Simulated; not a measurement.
Input and command of a plane-wave DFT calculation:

```yaml
crystal:
  lattice:
    - [3.7002923839, 2.1363648038, 6.2271622215]
    - [-3.7002923839, 2.1363648038, 6.2271622215]
    - [0.0, -4.2727296077, 6.2271622215]
  atoms:
    - { symbol: Be, position: [0.5, 0.5, 0.5] }
    - { symbol: Be, position: [0.0, 0.0, 0.0] }
    - { symbol: I, position: [0.1775, 0.3225, 0.75] }
    - { symbol: I, position: [0.75, 0.1775, 0.3225] }
    - { symbol: I, position: [0.3225, 0.75, 0.1775] }
    - { symbol: I, position: [0.8225, 0.6775, 0.25] }
    - { symbol: I, position: [0.25, 0.8225, 0.6775] }
    - { symbol: I, position: [0.6775, 0.25, 0.8225] }
basis:
  ecutwfc: 420
kpoints:
  mp_grid: { grid: [3, 3, 3] }
hamiltonian:
  xc: pbe
scf:
  occupations: { method: gaussian, width: 0.1 }
  lower_state_search: "off"
output:
  forces: true
  stress: true
  eigenvalues: true
```

```bash
dft run input.yaml --threads 1 --pin off --max-ram 2560MiB --backend cpu --events-out ev --progress --plain --runs-dir out
```

Processor: Intel(R) Xeon(R) 6975P-C (Granite Rapids), 1 thread, on a host shared with other jobs.

Question: How long does it run, and how much memory does it take?

Answer: About 3.8 s on 1 thread of Intel(R) Xeon(R) 6975P-C (Granite Rapids) (shared host), peak memory 0.59 GiB. It solves 64 bands at 6 k points (the mesh reduced by the symmetry that the task leaves, which can be less than the crystal's) with about 5775 plane waves, in 6 SCF iterations.
